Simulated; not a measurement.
Polymorphs of Sc2As3Se3

These are results of an electronic-structure code, DFT PBE, scalar-relativistic, plane waves, PAW, not measurements. All cells share a 420 eV cutoff and Γ-centred k meshes spaced at most about 0.3 Å⁻¹ (about 0.25 or finer for metals, 2π included). No spin polarisation.

Energies over the elements count from the elements' standard structures at the same level, with no fitted energy shifts.

All energies are static (0 K, no zero-point motion). Larger cells and other orderings weren't all tried, so the list isn't exhaustive. No dispersion correction is applied, so the spacing and binding between layers, chains or molecules are poorly described (R-3m, P-4m2, Pmmm), and this can change margins and order among such cells. In R-3m, P-4m2, Pmmm an odd number of electrons in the primitive cell allows no gap without spin; a larger cell or a magnetic state could open one. A magnetic state wasn't ruled out in cells without spin, among them R-3m, P-4m2, Pmmm. The reference forms of As and Se are held partly by dispersion forces, which this level lacks.

Invented guesses were relaxed alike, and ends that match in structure were merged. ΔE counts from the first row. Coordination counts As or Se atoms around Sc (for each partner element, those within 1.25 times its shortest distance or 1.15 times the sum of covalent radii, where it is the nearest in units of that sum or under 1.3). The ends were matched against large subsets of the Crystallography Open Database and the Materials Project, so a missing match doesn't prove that a structure is unreported.

```
#                         reached from  type and space group  atoms  Å³/atom  coordination  ΔE (meV/atom)  gap on mesh (eV)  in databases
1  a cell proposed by chemical analogy        R-3m (No. 166)      8     24.7          Sc 6              0              0.00      no match
2               Nb2Al3Ga3 type (P-4m2)       P-4m2 (No. 115)      8     26.3          Sc 8             78              0.00      no match
3                La2Tl3Sn3 type (Pmmm)         Pmmm (No. 47)      8     26.6          Sc 8             98              0.00      no match
```

The lowest: Space group R-3m (No. 166), trigonal, a = 3.715 Å, c = 49.662 Å. Around Sc lie 3 Se at 2.59 Å and 3 Se at 2.81 Å; As on a site of symmetry 3m is surrounded by 3 As at 2.70 Å; around As on a site of symmetry -3m lie 6 As at 2.70 Å; Se on a site of symmetry -3m is surrounded by 6 Sc at 2.81 Å; Se on a site of symmetry 3m has 3 Sc at 2.59 Å. Its energy over the elements is −0.82 eV/atom. It lies below the elements, which doesn't yet make it stable against other compounds or structures. An observed structure of this formula, if there is one, may be missing.

```
Sc As Se
1.0
     1.85758    1.07248   16.55394
    -1.85758    1.07248   16.55394
     0.00000   -2.14495   16.55394
Sc As Se
2 3 3
Direct
  0.63015 0.63015 0.63015
  0.36985 0.36985 0.36985
  0.13375 0.13375 0.13375
  0.50000 0.50000 0.50000
  0.86625 0.86625 0.86625
  0.00000 0.00000 0.00000
  0.73233 0.73233 0.73233
  0.26767 0.26767 0.26767
```

The second: Space group P-4m2 (No. 115), tetragonal, a = 3.709 Å, c = 15.320 Å. Around Sc lie 6 Se at 2.80–2.90 Å and 2 As at 2.90 Å; As on its first site has 4 As at 2.62 Å; around As on its second site lie 4 Se at 2.62 Å and 4 Sc at 2.90 Å; around Se on a site of symmetry 2mm lie 4 Sc at 2.80 Å; 2 more sites not described. Counting As or Se atoms around Sc, the first has Sc 6 and the second has Sc 8. Cells relaxed within their symmetry can be saddle points.

```
CELL_PARAMETERS angstrom
3.70885 0.00000 0.00000
0.00000 3.70885 0.00000
0.00000 0.00000 15.31980
ATOMIC_POSITIONS crystal
Sc 0.50000 0.00000 0.85477
Sc 0.00000 0.50000 0.14523
As 0.00000 0.00000 0.50000
As 0.00000 0.00000 0.00000
As 0.50000 0.50000 0.50000
Se 0.00000 0.50000 0.78994
Se 0.50000 0.00000 0.21006
Se 0.50000 0.50000 0.00000
```

Some structure types and database cells were kept out of the candidates from the start, so a known form may be missing.
